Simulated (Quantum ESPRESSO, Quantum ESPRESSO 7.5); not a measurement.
# black phosphorene, layer by layer

Wanted: polarisability and band edges of black phosphorene, layer by layer.

Program: Quantum ESPRESSO 7.5. Level of theory: plane-wave DFT, PBE, GBRV ultrasoft pseudopotentials (geometry by pw.x at PBE-D3(BJ), GBRV ultrasoft). Results are calculated unless marked as measured.

## Step 1: Starting point

The cell holds 4 atoms: 4 P. Cell: a = 4.620 Å, b = 3.300 Å, c = 19.240 Å, α = 90.0°, β = 90.0°, γ = 90.0°. It derives from P. Vacuum lies along c.

## Step 2: Relaxing cell and ions, 1 layer

Cell and atoms are relaxed with a D3(BJ) correction; only the in-plane cell moves (cell_dofree = 2Dxy), and the cutoff is raised for the stress.

File n1.relax.in:

```
&control
  prefix = 'n1.relax'
  outdir = './out'
  pseudo_dir = './pseudo'
  nstep = 50
  forc_conv_thr = 0.0004
  calculation = 'vc-relax'
  etot_conv_thr = 1e-06
/
&system
  ibrav = 0
  nat = 4
  ntyp = 1
  ecutwfc = 50
  ecutrho = 250
  vdw_corr = 'grimme-d3'
  dftd3_version = 4
  occupations = 'smearing'
  smearing = 'fd'
  degauss = 0.004
/
&electrons
  conv_thr = 1e-09
  mixing_beta = 0.4
  electron_maxstep = 120
  mixing_mode = 'plain'
/
&ions
/
&cell
  cell_dofree = '2Dxy'
  press_conv_thr = 0.3
/
ATOMIC_SPECIES
  P   30.9738  p_pbe_v1.5.uspp.F.UPF
CELL_PARAMETERS angstrom
  4.62000000000000 0.00000000000000 0.00000000000000
  0.00000000000000 3.30000000000000 0.00000000000000
  0.00000000000000 0.00000000000000 19.24000000000000
ATOMIC_POSITIONS crystal
  P   0.090000000000 0.000000000000 0.441787941788
  P   0.410000000000 0.500000000000 0.446985446985
  P   0.910000000000 0.000000000000 0.558212058212
  P   0.590000000000 0.500000000000 0.553014553015
K_POINTS automatic
  6 8 1 0 0 0
```

Launch:

```bash
$ OMP_NUM_THREADS=1 mpirun -n 4 pw.x -nk 2 -in n1.relax.in > n1.relax.out
```

The program printed:

```text
Program PWSCF v.7.5 starts
[citation notice left out]

     Parallel version (MPI & OpenMP), running on       4 processor cores
     Number of MPI processes:                 4
     Threads/MPI process:                     1

     MPI processes distributed on     1 nodes
[...]
Current dimensions of program PWSCF are:
     Max number of different atomic species (ntypx) = 10
     Max number of k-points (npk) =  40000
     Max angular momentum in pseudopotentials (lmaxx) =  4
     Message from routine setup:
     using ibrav=0 with symmetry is DISCOURAGED, use correct ibrav instead

     K-points division:     npool     =       2
     R & G space division:  proc/nbgrp/npool/nimage =       2
     Subspace diagonalization in iterative solution of the eigenvalue problem:
     a serial algorithm will be used

     Parallelization info
     --------------------
     sticks:   dense  smooth     PW     G-vecs:    dense   smooth      PW
     Min         536     435    129                66004    47255    7617
     Max         537     436    130                66019    47262    7622
     Sum        1073     871    259               132023    94517   15239

     Using Slab Decomposition

     bravais-lattice index     =            0
     lattice parameter (alat)  =       8.7305  a.u.
     unit-cell volume          =    1979.5095 (a.u.)^3
     number of atoms/cell      =            4
     number of atomic types    =            1
     number of electrons       =        20.00
     number of Kohn-Sham states=           14
     kinetic-energy cutoff     =      50.0000  Ry
     charge density cutoff     =     250.0000  Ry
     scf convergence threshold =      1.0E-09
     mixing beta               =       0.4000
     number of iterations used =            8  plain     mixing
     energy convergence thresh.=      1.0E-06
     force convergence thresh. =      4.0E-04
     press convergence thresh. =      3.0E-01
     Exchange-correlation=  SLA  PW   PBX  PBC
                           (   1   4   3   4   0   0   0)
     nstep                     =           50

     celldm(1)=   8.730535  celldm(2)=   0.000000  celldm(3)=   0.000000
     celldm(4)=   0.000000  celldm(5)=   0.000000  celldm(6)=   0.000000

     crystal axes: (cart. coord. in units of alat)
               a(1) = (   1.000000   0.000000   0.000000 )
               a(2) = (   0.000000   0.714286   0.000000 )
               a(3) = (   0.000000   0.000000   4.164502 )

     reciprocal axes: (cart. coord. in units 2 pi/alat)
               b(1) = (  1.000000  0.000000  0.000000 )
               b(2) = (  0.000000  1.400000  0.000000 )
               b(3) = (  0.000000  0.000000  0.240125 )

     PseudoPot. # 1 for P  read from file:
     ./pseudo/p_pbe_v1.5.uspp.F.UPF
     Pseudo is Ultrasoft + core correction, Zval =  5.0
     Generated by new atomic code, or converted to UPF format
     Using radial grid of  903 points,  6 beta functions with:
                l(1) =   0
                l(2) =   0
                l(3) =   1
                l(4) =   1
                l(5) =   2
                l(6) =   2
     Q(r) pseudized with  8 coefficients,  rinner =    1.300   1.300   1.300
                                                       1.300   1.300

     atomic species   valence    mass     pseudopotential
     P                 5.00    30.97380     P ( 1.00)

      4 Sym. Ops., with inversion, found

   Cartesian axes

     site n.     atom                  positions (alat units)
         1        P      tau(   1) = (   0.0900000   0.0000000   1.8398268  )
         2        P      tau(   2) = (   0.4100000   0.3571429   1.8614719  )
         3        P      tau(   3) = (   0.9100000   0.0000000   2.3246753  )
         4        P      tau(   4) = (   0.5900000   0.3571429   2.3030303  )

     --------------------------------------------
     DFT-D3 Dispersion Correction (3-body terms):
     --------------------------------------------
       Reference C6 values for interpolation:

         atom   Coordination number   C6
         P          0.000           383.38
         P          0.995           361.25
         P          2.010           351.11
         P          2.986           303.38

       Values used:

         atom   Coordination number  R0_AB[au]  C6      C8
         P          3.642            3.309    303.38  16807.35
         P          3.672            3.309    303.38  16807.28
         P          3.642            3.309    303.38  16807.35
         P          3.672            3.309    303.38  16807.28

         Molecular C6 ( Ry / a.u.^6 ) =      4854.12

     number of k points=    20  Fermi-Dirac smearing, width (Ry)=  0.0040
                       cart. coord. in units 2pi/alat
        k(    1) = (   0.0000000   0.0000000   0.0000000), wk =   0.0416667
        k(    2) = (   0.0000000   0.1750000   0.0000000), wk =   0.0833333
        k(    3) = (   0.0000000   0.3500000   0.0000000), wk =   0.0833333
        k(    4) = (   0.0000000   0.5250000   0.0000000), wk =   0.0833333
        k(    5) = (   0.0000000  -0.7000000   0.0000000), wk =   0.0416667
        k(    6) = (   0.1666667   0.0000000   0.0000000), wk =   0.0833333
        k(    7) = (   0.1666667   0.1750000   0.0000000), wk =   0.1666667
        k(    8) = (   0.1666667   0.3500000   0.0000000), wk =   0.1666667
        k(    9) = (   0.1666667   0.5250000   0.0000000), wk =   0.1666667
        k(   10) = (   0.1666667  -0.7000000   0.0000000), wk =   0.0833333
[...]
k(   20) = (  -0.5000000  -0.7000000   0.0000000), wk =   0.0416667

     Dense  grid:   132023 G-vectors     FFT dimensions: (  45,  32, 192)

     Smooth grid:    94517 G-vectors     FFT dimensions: (  40,  30, 180)

     Estimated max dynamical RAM per process >     161.18 MB

     Estimated total dynamical RAM >     612.49 MB

     Initial potential from superposition of free atoms

     starting charge      19.9994, renormalised to      20.0000

     negative rho (up, down):  9.220E-05 0.000E+00
     Starting wfcs are   16 randomized atomic wfcs

     total cpu time spent up to now is        1.1 secs

     per-process dynamical memory:    62.6 Mb

     Self-consistent Calculation

     iteration #  1     ecut=    50.00 Ry     beta= 0.40
     Davidson diagonalization with overlap
     ethr =  1.00E-02,  avg # of iterations =  3.0

     Threshold (ethr) on eigenvalues was too large:
     Diagonalizing with lowered threshold

     Davidson diagonalization with overlap
     ethr =  3.11E-04,  avg # of iterations =  2.6

[...]
new trust radius        =       0.0647971829 bohr
     new conv_thr            =       0.0000000008 Ry

     new unit-cell volume =   1970.30276 a.u.^3 (   291.96875 Ang^3 )
     density =      0.70464 g/cm^3

CELL_PARAMETERS (angstrom)
   4.608861018   0.000000000   0.000000000
   0.000000000   3.292590234   0.000000000
   0.000000000   0.000000000  19.240000000

ATOMIC_POSITIONS (crystal)
P                0.0888141646       -0.0000000000        0.4447432171
P                0.4119969270        0.5000000000        0.4453221846
P                0.9111858354       -0.0000000000        0.5552567829
P                0.5880030730        0.5000000000        0.5546778154

[...]
NEW-OLD atomic charge density approx. for the potential
     New effective cutoffs (rho, wfc):  251.09   50.23

     negative rho (up, down):  1.793E-04 0.000E+00

     total cpu time spent up to now is       50.1 secs

     per-process dynamical memory:    69.1 Mb

     Self-consistent Calculation

     iteration #  1     ecut=    50.00 Ry     beta= 0.40
     Davidson diagonalization with overlap
     ethr =  1.00E-06,  avg # of iterations = 10.7

     negative rho (up, down):  1.511E-04 0.000E+00

     total cpu time spent up to now is       54.7 secs

     total energy              =     -62.13444947 Ry
     estimated scf accuracy    <       0.00067413 Ry

[...]
iteration #  8     ecut=    50.00 Ry     beta= 0.40
[...]
negative rho (up, down):  1.470E-04 0.000E+00

[...]
End of self-consistent calculation

[...]
the Fermi energy is    -1.4458 ev

!    total energy              =     -62.13461274 Ry
     estimated scf accuracy    <          1.6E-10 Ry
     smearing contrib. (-TS)   =      -0.00000185 Ry
     internal energy E=F+TS    =     -62.13461089 Ry

     The total energy is F=E-TS. E is the sum of the following terms:
     one-electron contribution =    -336.00108918 Ry
     hartree contribution      =     171.29836787 Ry
     xc contribution           =     -23.57858072 Ry
     ewald contribution        =     126.21626140 Ry
     DFT-D3 Dispersion         =      -0.06957027 Ry

     convergence has been achieved in   8 iterations

     negative rho (up, down):  1.470E-04 0.000E+00

     Forces acting on atoms (cartesian axes, Ry/au):

     atom    1 type  1   force =    -0.00203634    0.00000000    0.00899618
     atom    2 type  1   force =     0.00145526    0.00000000    0.00027165
     atom    3 type  1   force =     0.00203634    0.00000000   -0.00899618
     atom    4 type  1   force =    -0.00145526    0.00000000   -0.00027165

     Total force =     0.013211     Total SCF correction =     0.000006

     Computing stress (Cartesian axis) and pressure

     negative rho (up, down):  1.470E-04 0.000E+00
          total   stress  (Ry/bohr**3)                   (kbar)     P=       -3.56
  -0.00003197   0.00000000   0.00000121           -4.70        0.00        0.18
   0.00000000  -0.00002147   0.00000000            0.00       -3.16        0.00
   0.00000121   0.00000000  -0.00001907            0.18        0.00       -2.81

     Energy error            =      3.4E-03 Ry
     Gradient error          =      9.0E-03 Ry/Bohr
     Cell gradient error     =      4.7E+00 kbar

     number of scf cycles    =   3
     number of bfgs steps    =   2

     enthalpy           old  =     -62.1312364202 Ry
     enthalpy           new  =     -62.1346127364 Ry

     CASE: enthalpy          _new < enthalpy          _old

     new trust radius        =       0.0256875484 bohr
     new conv_thr            =       0.0000000002 Ry

     new unit-cell volume =   1965.57085 a.u.^3 (   291.26755 Ang^3 )
     density =      0.70634 g/cm^3

CELL_PARAMETERS (angstrom)
   4.602443829   0.000000000   0.000000000
   0.000000000   3.289262519   0.000000000
   0.000000000   0.000000000  19.240000000

ATOMIC_POSITIONS (crystal)
P                0.0883337795       -0.0000000000        0.4454402933
P                0.4124789338        0.5000000000        0.4451426193
P                0.9116662205       -0.0000000000        0.5545597067
P                0.5875210662        0.5000000000        0.5548573807

[...]
NEW-OLD atomic charge density approx. for the potential
     New effective cutoffs (rho, wfc):  251.69   50.36

     negative rho (up, down):  1.552E-04 0.000E+00

     total cpu time spent up to now is       73.9 secs

     per-process dynamical memory:    69.1 Mb

[...]
!    total energy              =     -62.13493330 Ry
[...]
Total force =     0.005554     Total SCF correction =     0.000007
[...]
number of bfgs steps    =   3
[...]
new trust radius        =       0.0082587353 bohr
[...]
!    total energy              =     -62.13501921 Ry
[...]
Total force =     0.004355     Total SCF correction =     0.000011
[...]
number of bfgs steps    =   4
[...]
WARNING: bfgs curvature condition failed, Theta= 0.974
     new trust radius        =       0.0090864138 bohr
[...]
!    total energy              =     -62.13509706 Ry
[...]
Total force =     0.003374     Total SCF correction =     0.000013
[...]
number of bfgs steps    =   5
[...]
new trust radius        =       0.0136329447 bohr
[...]
!    total energy              =     -62.13518907 Ry
[...]
Total force =     0.003123     Total SCF correction =     0.000004
[...]
number of bfgs steps    =   6
[...]
new trust radius        =       0.0204575971 bohr
[...]
!    total energy              =     -62.13529303 Ry
[...]
Total force =     0.004154     Total SCF correction =     0.000007
[...]
number of bfgs steps    =   7
[...]
new trust radius        =       0.0307064811 bohr
[...]
!    total energy              =     -62.13540170 Ry
[...]
Total force =     0.005936     Total SCF correction =     0.000010
[...]
number of bfgs steps    =   8
[...]
new trust radius        =       0.0461093763 bohr
[...]
!    total energy              =     -62.13558533 Ry
[...]
Total force =     0.006556     Total SCF correction =     0.000006
[...]
number of bfgs steps    =  10
[...]
new trust radius        =       0.0373745427 bohr
[...]
!    total energy              =     -62.13568754 Ry
[...]
Total force =     0.003762     Total SCF correction =     0.000009
[...]
number of bfgs steps    =  11
[...]
new trust radius        =       0.0362465466 bohr
[...]
Self-consistent Calculation

     iteration #  1     ecut=    50.00 Ry     beta= 0.40
     Davidson diagonalization with overlap
     ethr =  1.00E-06,  avg # of iterations =  4.6

     Threshold (ethr) on eigenvalues was too large:
     Diagonalizing with lowered threshold

     Davidson diagonalization with overlap
     ethr =  7.64E-08,  avg # of iterations =  5.4

     negative rho (up, down):  1.520E-04 0.000E+00

     total cpu time spent up to now is      257.8 secs

     total energy              =     -62.13577825 Ry
     estimated scf accuracy    <       0.00001463 Ry

[...]
iteration #  7     ecut=    50.00 Ry     beta= 0.40
[...]
negative rho (up, down):  1.517E-04 0.000E+00

[...]
total
[key lines of the parts left out:]
total energy              =     -62.13578107 Ry
the Fermi energy is    -1.3312 ev
convergence has been achieved in   6 iterations
```

Run time: 7 min. Hardware: 4 MPI ranks of Arm Neoverse V1, shared host; peak memory 0.79 GiB; 28 min of CPU time.

Relaxation path:

```tsv
step	energy less that of the first step (eV)	largest force (eV/Å)	volume (Å³)
1	0.0000	1.1107	293.33
2	-0.0635	0.8005	292.85
3	-0.1094	0.2372	291.97
4	-0.1138	0.0963	291.27
5	-0.1149	0.0654	290.84
6	-0.1160	0.0501	290.39
7	-0.1172	0.0547	289.72
8	-0.1187	0.0575	288.76
9	-0.1201	0.0920	287.38
10	-0.1216	0.1259	285.41
11	-0.1226	0.1157	284.12
12	-0.1240	0.0684	282.90
13	-0.1253	0.0319	282.05
14	-0.1259	0.0541	282.15
15	-0.1266	0.0760	282.43
16	-0.1273	0.0700	282.55
17	-0.1277	0.0366	282.27
18	-0.1278	0.0073	281.90
19	-0.1278	0.0025	281.78
20	-0.1277	0.0025	281.78
```

```tsv
cell as run	before	after	change
a (Å)	4.620	4.442	-3.8 %
b (Å)	3.300	3.297	-0.1 %
```

The atoms that moved most (Å, along periodic axes as changes of fractional coordinates times the final cell, across vacuum about the mean position):

```tsv
atom	dx	dy	dz	length
P3	0.032	0.000	-0.060	0.068
P1	-0.032	0.000	0.060	0.068
P4	-0.033	0.000	0.040	0.052
P2	0.033	0.000	-0.040	0.052
```

 The last row is no step: it is a fresh SCF in the final cell with a new plane-wave basis, +0 meV from the row before.

This step gave:

| Quantity | Value |
| --- | --- |
| free energy | -845.4028 eV |
| Fermi energy | -1.295 eV |

(Part 1 of 7 ends here.)

[Logs are printed without paths, hosts, clocks, repeated set-up lines and the standing remarks that a program may print on its own settings, such as how far it seeks lower states.]

[Hosts, paths, dates, database ids (printed as entryN), source tags and the programs' standing remarks are cut or masked in the printed files.]

[Maps of the electrostatic potential energy from the unnamed code leave out the sawtooth potential of an applied field or a dipole correction, so their vacuum need not be flat; planar profiles and work functions include it.]
